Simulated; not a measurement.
# Pressure against volume: BiSb

```cif
data_structure
_symmetry_space_group_name_H-M 'Fm-3m'
_symmetry_Int_Tables_number 225
_cell_length_a 6.3934
_cell_length_b 6.3934
_cell_length_c 6.3934
_cell_angle_alpha 90.000
_cell_angle_beta 90.000
_cell_angle_gamma 90.000
_cell_volume 261.33
loop_
_atom_site_label
_atom_site_type_symbol
_atom_site_symmetry_multiplicity
_atom_site_Wyckoff_symbol
_atom_site_fract_x
_atom_site_fract_y
_atom_site_fract_z
_atom_site_occupancy
Bi1 Bi 4 a 0.00000 0.00000 0.00000 1
Sb1 Sb 4 b 0.50000 0.00000 0.00000 1
```

The runs use the primitive cell with vectors (0.000, 3.197, 3.197), (3.197, 0.000, 3.197), (3.197, 3.197, 0.000) Å, to which the k mesh refers.

The structure comes from a relaxation in the same program, started in the rocksalt type, and has space group Fm-3m. Whether it is a known phase or the ground state wasn't checked.

No spin–orbit coupling, which matters for the heavy atoms here.

Methods: DFT, PBE, all-electron LAPW, scalar-relativistic; DFT, PBE, PAW with the program's default frozen-core files, scalar-relativistic.

For LAPW: a Γ-centred 10×10×10 k mesh, Fermi–Dirac smearing of 0.05 eV, basis error target 0.25 meV/atom, no spin polarisation. PAW takes a cutoff of 420 eV at this cell. The runs share mesh, smearing and spin set-up. Plane-wave (PAW) pressures include the program's estimate of the Pulay term.

The cell above is scaled evenly, with fractional coordinates and shape held.

| V/V(cell) | V (Å³/atom) | P, LAPW (GPa) | P, PAW (GPa) |
| --- | --- | --- | --- |
| 0.9500 | 31.033 | 3.00 | 2.98 |
| 0.9750 | 31.849 | 1.42 | 1.41 |
| 1.0000 | 32.666 | 0.05 | 0.04 |
| 1.0250 | 33.483 | -1.14 | -1.15 |
| 1.0500 | 34.299 | ? | ? |

(1) Fill in the row V/V(cell) = 1.0500.

(2) What do Birch–Murnaghan fits to the pressures give?

Answers

(1) P, LAPW (GPa) = -2.17, P, PAW (GPa) = -2.18.

(2) LAPW: V0 = 32.70 Å³/atom, B0 = 51 GPa, B0′ = 4.6; PAW: V0 = 32.69 Å³/atom, B0 = 51 GPa, B0′ = 4.6.

Cost: 10 timed runs behind this (inputs of 2 atoms) needed 4.6 to 25 s of wall time each (median 15 s), on one thread (processor not recorded). The program was a development build.
